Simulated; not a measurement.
# SO₃: the change of energy above lowest point and pressure with volume per atom

All results are calculated (development build). Equation of state of a cubic crystal from periodic Kohn-Sham density functional theory without spin; pressure corrected for the finite basis.

Cell of the first row (space group Pm-3m, No. 221):
```
CELL_PARAMETERS angstrom
3.32570 0.00000 0.00000
0.00000 3.32570 0.00000
0.00000 0.00000 3.32570
ATOMIC_POSITIONS crystal
S 0.00000 0.00000 0.00000
O 0.50000 0.00000 0.00000
O 0.00000 0.50000 0.00000
O 0.00000 0.00000 0.50000
```

Settings of every row: formula SO3; structure type ReO3; functional PBE; spin treatment none; k mesh 32x32x32; occupation method fermi-dirac; occupation width 0.061225619 eV; wave cutoff 420 eV; datasets soft-1 PAW; density cutoff ratio 4.

Limits: a cubic model structure, not a phase known at ambient conditions.

| row | volume per atom (Å³) | energy above lowest point (meV/atom) | pressure (GPa) |
| --- | --- | --- | --- |
| 1 | 9.196 | 14.24 | 8.523 |
| 2 | 9.392 | ? | ? |
| 3 | 9.588 | 1.28 | 2.335 |
| 4 | 9.783 | 0 | -0.178 |
| 5 | 9.979 | 1.61 | -2.419 |
| 6 | 10.175 | 5.8 | -4.417 |
| 7 | 10.37 | 12.29 | -6.18 |

Question: what energy above lowest point and pressure should row 2 give?

Worked fit of energy above lowest point. Take u = (V_r/V)^(2/3) − 1 with V_r = 9.881 Å³ an atom, which is twice the finite (Eulerian) strain; such expansions in the strain, on which the Birch-Murnaghan equation of state is built, carry the rest volume and the bulk modulus. The shown rows have u = 0.04906, 0.02027, 0.00667, -0.00656, -0.01936, -0.03169. Least squares give energy above lowest point = 0.451 − 123.14 × u + 8030.9 × u² + 4228 × u³ meV/atom; a parabola predicts inner rows, each left out in turn, worse (root mean square 0.088 against 0.027 meV/atom). The rows lie off it by 0.00, -0.01, 0.01, 0.01, -0.01, 0.01. Its lowest point lies at u = 0.0076, or V = 9.769 Å³ an atom, and the curvature there gives the bulk modulus at fixed shape and fractions, B = (4/9)(1 + u)² E″(u)/V = 120 GPa. The withheld row has u = 0.03442, so the fit gives 0.451 − 123.14 × (0.03442) + 8030.9 × (0.03442)² + 4228 × (0.03442)³ = 5.90 meV/atom.

The calculation gave 5.87 meV/atom. The fit lies 0.03 meV/atom (0.21 % of the column's range) above it; its largest miss of a shown row is 0.01 meV/atom.

Worked fit of pressure. Take u = (V_r/V)^(2/3) − 1 with V_r = 9.881 Å³ an atom, which is twice the finite (Eulerian) strain; such expansions in the strain, on which the Birch-Murnaghan equation of state is built, carry the rest volume and the bulk modulus. The shown rows have u = 0.04906, 0.02027, 0.00667, -0.00656, -0.01936, -0.03169. Least squares give pressure = −1.3361 + 169.145 × u + 565.37 × u² + 1689.9 × u³ GPa; a parabola predicts inner rows, each left out in turn, worse (root mean square 0.035 against 0.01 GPa). The rows lie off it by 0.001, -0.004, 0.004, 0.003, -0.006, 0.002 (root mean square 0.0037 GPa). The pressure vanishes at u = 0.0077, or V = 9.768 Å³ an atom, and there the bulk modulus at fixed shape and fractions is B = −V dP/dV = (2/3)(1 + u) dP/du = 120 GPa. The withheld row has u = 0.03442, so the fit gives −1.3361 + 169.145 × (0.03442) + 565.37 × (0.03442)² + 1689.9 × (0.03442)³ = 5.225 GPa.

The calculation gave 5.244 GPa. The fit lies 0.019 GPa (0.13 % of the column's range) below it; its largest miss of a shown row is 0.006 GPa.
